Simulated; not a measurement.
Input

```yaml
crystal:
  lattice:
    - [0.0, 2.4033847399, 2.4033847399]
    - [2.4033847399, 0.0, 2.4033847399]
    - [2.4033847399, 2.4033847399, 0.0]
  atoms:
    - { symbol: Fe, position: [0.125, 0.125, 0.125] }
    - { symbol: Fe, position: [0.875, 0.875, 0.875] }
hamiltonian:
  xc: pbesol
  pseudopotentials:
    kind: paw
    paw:
      Fe: "pseudopotentials/Fe.paw"
basis:
  ecutwfc: 420
  fft_grid_basis: typed
kpoints:
  mp_grid: { grid: [19, 19, 19], shift: [0, 0, 0] }
magnetization:
  spin_polarized: false
scf:
  occupations: { method: fermi_dirac, width: 0.1 }
output:
  write_density: true
  write_potential: true
  elf: true
  volumetric_format: npy
```

Output

```
Warning: the record states the generating functional pbe (its physics header spells it `PBE`), which answers neither for hamiltonian.xc's functional nor for the pbesol family's — results may be inconsistent (PPs are generated against a specific XC)
Engine: dft, x86_64-unknown-linux-gnu
Pseudopotentials: kind: paw
Pseudopotential: Fe, paw, valence charge 16, recommended cutoff 420 eV (normal) 
Functional definition: PBEsol
  exchange = pbesol_x
  correlation = pbesol_c
Crystal: 2 atoms, lattice volume = 27.765 Å³
Basis set: ecut = 420 eV, 537 PW (Γ)
Bands: 20, of which v1, the nominal top of the filled ones, is band 16 counted from 1 (15 counted from 0)
Symmetry: 48 space group operations
Space group: Fd-3m (ITA 227), of the structure as read, at distance tolerance 3.0e-5 Å
k-points: 220 of 6859
Non-local potential: Fe, projectors of the file, l = 0: 3, l = 1: 2, l = 2: 3, l = 3: 1
PAW form: soft (Blöchl's): semilocal exchange-correlation on the pseudo side does not see the compensation charge
PAW frozen core: Fe, regenerated for the run's functional, and the local potential with it (the file was generated under x = pbe(κ = 0.804, μ = 0.2195149727645171), c = pbe(β = 0.06672455060314922))
PAW one-centre angular grid: Fe, 590 points (default); XC on 64 Gauss nodes
Initial density: superposition of atomic densities (neutral atoms: chi_scale 0, normalization atom), corrected by the library's trained network
Initial wavefunctions: pseudopotential atomic-orbital guess
Functional: x = pbesol(κ = 0.804, μ = 0.12345679012345678), c = pbesol(β = 0.046)
SCF iter   1: F=—  HF=-8895.146737 eV  |F-HF|=—  |Δ(HF+E_count)|=         —  Δρ=8.40e-3  dr2=4.94e-3  ethr=1.77e-3  ⟨swp⟩=4.1  Hψ=16755  notcnv=0
SCF iter   2: F=—  HF=-8895.146215 eV  |F-HF|=—  |Δ(HF+E_count)|=   5.22e-4  Δρ=3.55e-3  dr2=1.06e-3  ethr=1.54e-5  ⟨swp⟩=2.7  Hψ=9883  notcnv=0
SCF iter   3: F=—  HF=-8895.146270 eV  |F-HF|=—  |Δ(HF+E_count)|=   5.49e-5  Δρ=1.30e-3  dr2=2.11e-4  ethr=3.32e-6  ⟨swp⟩=2.0  Hψ=6429  notcnv=0
SCF iter   4: F=—  HF=-8895.146266 eV  |F-HF|=—  |Δ(HF+E_count)|=   3.78e-6  Δρ=2.16e-4  dr2=1.62e-5  ethr=6.61e-7  ⟨swp⟩=2.0  Hψ=6222  notcnv=0
SCF iter   5: F=—  HF=-8895.146262 eV  |F-HF|=—  |Δ(HF+E_count)|=   3.89e-6  Δρ=7.72e-5  dr2=2.12e-6  ethr=5.05e-8  ⟨swp⟩=1.5  Hψ=4932  notcnv=0
SCF iter   6: F=-8895.146262 eV  HF=-8895.146262 eV  |F-HF|=2.29e-8  |Δ(HF+E_count)|=   2.96e-7  Δρ=9.38e-6  dr2=1.11e-8  ethr=3.13e-10  ⟨swp⟩=2.1  Hψ=12853  notcnv=0
SCF 1 converged in 6 iterations: F = -8895.146262 eV  dr2 = 1.11e-8
SCF converged after 6 iterations
Free energy (F): -8895.146262 eV
Harris-Foulkes:  -8895.146262 eV  (|F-HF|=2.29e-8)
Internal energy: -8895.067069 eV  (E = F + TS)
E sigma→0 (E₀):  -8895.106665 eV
Entropy (-TS):   -0.079193 eV (-39.596 meV/atom)
Fermi energy:    14.166787 eV
--- Per-component energies (eV) ---
  E_band       = -564.872867
  E_kinetic    = 714.965625
  E_local      = -5206.415372  (includes V_loc(G=0)·N_el)
  E_nonlocal   = 436.618534
  E_hartree    = 2197.112217
  E_xc         = -234.711472
  E_vxc        = -303.534488  (∫ρ·V_xc dr)
  E_paw        = -2671.863919  (= ΣΔE_a)
  E_vpaw       = -600.738174  (= ΣTr[D̂ρ^β])
  E_aug_tail   = 0.001789  (compensation charges beyond the density's cutoff)
  E_ewald      = -4131.132874
  E_core_change = 0.358403  (= ΣΔE_core)
  E_smearing   = -0.079193  (= −TS)
  E_closure    = -0.000000  (closes the sum)
  Σ components = -8895.146262   (vs F -8895.146262, Δ=0.00e0)
--- Band table (eV; the first three rows and the last of 220) ---
  k-point 0: bands = ["-72.7282", "-72.2735", "-39.0706", "-39.0706", "-39.0706", "-38.3991", "-38.3991", "-38.3991", "7.2226", "11.2375", "11.2375", "11.5925", "11.5925", "11.5925", "13.7458", "13.7458", "13.7458", "15.4993", "15.4993", "28.7935"]
  k-point 1: bands = ["-72.7258", "-72.2758", "-39.0729", "-39.0729", "-39.0705", "-38.3998", "-38.3968", "-38.3968", "7.2820", "11.1988", "11.1988", "11.5956", "11.6478", "11.6478", "13.7115", "13.7404", "13.7404", "15.4991", "15.4991", "27.2955"]
  k-point 2: bands = ["-72.7187", "-72.2824", "-39.0796", "-39.0796", "-39.0700", "-38.4016", "-38.3902", "-38.3902", "7.4582", "11.1289", "11.1289", "11.6065", "11.7625", "11.7625", "13.6105", "13.7293", "13.7293", "15.4973", "15.4973", "25.6109"]
  k-point 219: bands = ["-72.5099", "-72.4845", "-39.2329", "-39.2225", "-38.7694", "-38.7132", "-38.2521", "-38.2435", "10.3353", "10.3994", "11.9900", "12.0882", "12.5295", "12.7114", "13.0328", "13.1498", "15.6981", "15.7211", "17.1824", "17.5416"]
```

Cost: the run behind this (2 atoms in its input) took 4.4 s on 2 threads of Intel Xeon Platinum 8375C (Ice Lake). The host was shared with other jobs. The program was a development build.
